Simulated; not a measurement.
This input for ThAs (zincblende structure) was spoiled on purpose:

```yaml
crystal:
  lattice:
    - [0.0, 3.2551574228, 3.2551574228]
    - [3.2551574228, 0.0, 3.2551574228]
    - [3.2551574228, 3.2551574228, 0.0]
  atoms:
    - { symbol: Th, position: [0.0, 0.0, 0.0] }
    - { symbol: As, position: [0.25, 0.25, 0.25] }
basis:
  ecutwfc: 420
  ecutrho_ratio: 4
kpoints:
  mp_grid: { grid: [1, 1, 1] }
hamiltonian:
  xc: lda
scf:
  occupations: { method: gaussian, width: 0.05 }
  max_iter: 100
output:
  forces: true
  stress: true
```

Launched as:
```sh
dft run input.yaml --threads 4 --pin off --max-ram 4096MiB --backend cpu --events-out ev --progress --plain --runs-dir out
```

**Question.** What is wrong with it?

**Answer.** One k-point for a small cell. Against the sound input: kpoints.mp_grid.grid: [8, 8, 8] → [1, 1, 1] (the cap on iterations is only a precaution).

What the program printed:

SCF trace (energy estimate counted from the last row):
```tsv
iteration	ΔE (eV)	density residual (eV)
1	-0.115	3.36e-1
2	-0.015	5.23e-2
3	-0.005	1.93e-2
4	-6.5e-05	3.07e-4
5	-5.0e-06	1.91e-5
6	0.000	7.49e-7
7	0.000	7.39e-9
```

```
SCF 1 converged in 7 iterations: F = -17650.250039 eV  dr2 = 7.39e-9
SCF converged after 7 iterations
Free energy (F): -17650.250039 eV
E sigma→0 (E₀):  -17650.235934 eV
Entropy (-TS):   -0.028209 eV (-14.105 meV/atom)
Fermi energy:    9.363607 eV
--- Forces (eV/Å), atoms counted from 1 ---
  atom   1  Th     0.00000000     0.00000000     0.00000000
  atom   2  As     0.00000000     0.00000000     0.00000000
--- Stress (GPa, compression-positive) ---
      -13.210267       0.000000       0.000000
        0.000000     -13.210267       0.000000
        0.000000       0.000000     -13.210267
  P = ⅓ Tr σ = -13.2103 GPa (-132.103 kbar)
```

The run converged all the same; its pressure of -13 GPa shows the fault against the sound run's. Its energy lies -1633 meV/atom from the sound one. Cost: 0.53 s on 4 threads of Arm Neoverse N1, with other jobs on the host, peak memory 0.28 GiB. The run before the change (LDA, 420 eV, 8×8×8 mesh) gave:

| run | P (GPa) | gap on the mesh (eV) | cell moment (μB) | largest force component (eV/Å) |
| --- | --- | --- | --- | --- |
| sound | 0.0 | metal | – | 0.000 |
| spoiled | -13.2 | metal | – | 0.000 |

This is a trial structure; measured cells of the compound in the Crystallography Open Database are in space group Fm-3m (rock salt).

Of that run: The cell is a metal with an odd number of electrons, and spin polarisation wasn't tried.
